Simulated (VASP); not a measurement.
Set up this calculation in VASP 6.6.1, as the native input.

```yaml
Task: relaxation of the atoms
Functional: PBE
Dispersion: D3(BJ)
Potentials_or_basis: VASP PAW PBE potentials, release 64 (Al, N)
Cutoff: 520 eV
k_mesh: 9 × 9 × 1
Occupations: gaussian, width 0.02 eV
Spin: no spin polarisation
Dipole_correction: yes
Further_INCAR_settings: ALGO = Fast; EDIFF = 1e-06; IBRION = 2; EDIFFG = -0.01; NSW = 60
```

The structure of AlN lies in POSCAR:

```
AlN
1.0
    3.0590056066      0.0000000000      0.0000000000
   -1.5295028033      2.6491765656      0.0000000000
    0.0000000000      0.0000000000     28.0000000000
Al N
1 1
Direct
    0.3333333333      0.6666666667      0.5000000000
    0.6666666667      0.3333333333      0.5000000000
```

The cell was built by a generator and needn't be a form met in nature.

The cell isn't the ideal one: biaxial strain -0.020, atoms relaxed.

One way to write it, as run:

INCAR

```
PREC = Accurate ; ENCUT = 520
EDIFF = 1E-6 ; ISMEAR = 0
SIGMA = 0.02 ; LREAL = False
LASPH = True ; NELM = 100
ALGO = Fast ; ISIF = 2
LWAVE = False ; LCHARG = False
LDIPOL = True ; IDIPOL = 3
DIPOL = 0.5 0.5 0.500 ; GGA = PE
IVDW = 12 ; IBRION = 2
NSW = 60 ; EDIFFG = -0.01
```

KPOINTS

```
Automatic mesh
0
Gamma
  9 9 1
```

Potentials or basis: VASP PAW PBE potentials, release 64 (Al, N).

Command:

```sh
$ cat potpaw_PBE.64/Al/POTCAR potpaw_PBE.64/N/POTCAR > POTCAR
$ mpirun -np 1 vasp_std > vasp.out
```

Results of the run:

The band gap on the k mesh is 3.08 eV, indirect (least direct gap 3.72 eV) and the dispersion energy per atom is -0.097 eV.

Caveat: the relaxation stopped at its first step, so nothing moved.

Wall time 54 s on 1 thread of Intel(R) Xeon(R) Platinum 8488C (Sapphire Rapids), with other jobs on the host, peak memory 0.33 GiB.
